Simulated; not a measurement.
Equation of state of tantalum, diamond

All numbers below come from DFT, PBE, plane waves (420 eV) with PAW, scalar-relativistic.

The cell is scaled uniformly from the relaxed one, with fractional coordinates and shape fixed. Energies are extrapolated to zero smearing, pressures are those at the given smearing. Magnetic state: spin not included.

```csv
V (Å³/atom),E − E₀ (meV/atom),P (GPa)
25.041,104.7,10.96
26.179,43.2,6.65
27.317,9.8,3.05
28.455,0.0,0.02
29.593,10.1,-2.52
30.732,36.9,-4.66
31.870,77.9,-6.46
```

(1) Fit a third-order Birch-Murnaghan equation.

Results:

(1) V₀ = 28.42 Å³/atom, B₀ = 70 GPa, B₀′ = 3.3.

Cost: 7 timed runs behind this (PBE equation of state) took 3.3 to 4.8 s of wall time each (median 3.9 s), on one thread of Intel Xeon Platinum 8259CL (Skylake/Cascade Lake). Shared hosts; development build.
